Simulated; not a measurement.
Method: DFT PBE, scalar-relativistic, plane waves, PAW. Settings: cutoff 420 eV, Γ-centred meshes spaced at most about 0.3 Å⁻¹, and about 0.25 Å⁻¹ or finer for metals (2π included), Gaussian smearing. No spin polarisation.

All energies are static (0 K, no zero-point motion).

Two forms of Li3Ta2O were relaxed alike.

A.

```
Li Ta O
1.0
     2.82273    0.00000    0.00000
    -1.41137    2.44456    0.00000
     0.00000    0.00000   13.16418
Li Ta O
3 2 1
Direct
  0.00000 0.00000 0.50000
  0.33333 0.66667 0.06714
  0.66667 0.33333 0.93286
  0.33333 0.66667 0.69882
  0.66667 0.33333 0.30118
  0.00000 0.00000 0.00000
```

B.

```
Li Ta O
1.0
     2.77897    0.00000    0.00000
     0.00000    2.77897    0.00000
     0.00000    0.00000   10.79788
Li Ta O
3 2 1
Direct
  0.50000 0.50000 0.00000
  0.00000 0.50000 0.39948
  0.50000 0.00000 0.60052
  0.00000 0.50000 0.80655
  0.50000 0.00000 0.19345
  0.00000 0.00000 0.00000
```

Problem. Which form is favoured at zero pressure, and by what margin per atom?

Solution. A is lower, by 201 meV/atom. A has space group P-3m1 (No. 164), 15.1 Å³/atom and no gap on its mesh; B has space group P-4m2 (No. 115), 13.9 Å³/atom and no gap. Counting Li or Ta atoms around O (for each partner element, those within 1.25 times its shortest distance or 1.15 times the sum of covalent radii, where it is the nearest in units of that sum or under 1.3), A has O 6 and B has O 8. The lower one is the more open, so pressure narrows the difference. Both come from invented guesses.

These runs have no spin–orbit coupling, which can matter for Ta. A magnetic state wasn't ruled out in cells without spin, among them P-3m1, P-4m2. Cells relaxed within their symmetry can be saddle points.
